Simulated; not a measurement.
Level of theory: DFT PBE, scalar-relativistic, plane waves, PAW. Settings: cutoff 420 eV, Γ-centred meshes spaced at most about 0.3 Å⁻¹, and about 0.25 Å⁻¹ or finer for metals (2π included), Gaussian smearing. No spin polarisation.

Each guess is relaxed in cell and atoms at zero pressure, on a coarse mesh first where it starts far from rest and then on a converged one. The steps can't lower the symmetry of the start, but it can rise. Energies are static (0 K, no zero-point motion).

Two unrelaxed guesses for Rb3Li2:

A.

```
Rb Li
1.0
     3.98973    0.00000    0.00000
     0.00000    3.98973    0.00000
     0.00000    0.00000    9.21800
Rb Li
3 2
Direct
  0.50000 0.50000 0.17267
  0.50000 0.50000 0.82733
  0.50000 0.50000 0.50000
  0.00000 0.00000 0.00000
  0.00000 0.00000 0.50000
```

B.

```
Rb Li
1.0
     5.30641    0.00000    0.00000
     0.00000    5.30641    0.00000
     0.00000    0.00000    5.30641
Rb Li
3 2
Direct
  0.00000 0.50000 0.50000
  0.50000 0.00000 0.50000
  0.50000 0.50000 0.00000
  0.50000 0.50000 0.50000
  0.00000 0.00000 0.00000
```

Problem. Where do they end, and which end is lower?

Solution. A ends lower, by 23 meV/atom. A: P4/mmm at 29.3 Å³/atom → P4/mmm at 68.3 Å³/atom; B: Pm-3m at 29.9 Å³/atom → Pm-3m at 73.4 Å³/atom. Counting all near atoms (those within 1.25 times the shortest distance at each site; a plus sign parts nearer from farther groups; a slash parts the counts of unlike sites), the end of A has Rb 4+2/6+4, Li 4/8+4 and the end of B has Rb 2, Li 6/12+8. End of A. Conventional cell: a = 5.082 Å, c = 13.227 Å. Rb on a site of symmetry 4mm has 4 Li at 4.26 Å, 2 Rb at 4.33–4.58 Å, 4 Rb at 5.08 Å and 4 Li at 5.62 Å; Rb on a site of symmetry 4/mmm is surrounded by 4 Li at 3.59 Å and 2 Rb at 4.33 Å; Li on its first site has 8 Rb at 4.26 Å and 4 Li at 5.08 Å; 1 more site not described. End of B. Conventional cell: a = 7.161 Å. Rb has 2 Li at 3.58 Å, 4 Li at 5.06 Å and 8 Rb at 5.06 Å; around Li on its first site lie 12 Rb at 5.06 Å (long contacts); Li on its second site has 6 Rb at 3.58 Å.

Ends held by symmetry can be saddle points. Even the lowest of the cells shown lies +0.28 eV/atom against the elements. The k mesh leaves some 4 meV/atom of noise in the energy of each metallic cell. Some structure types and database cells were kept out of the candidates from the start, so a known form may be missing.
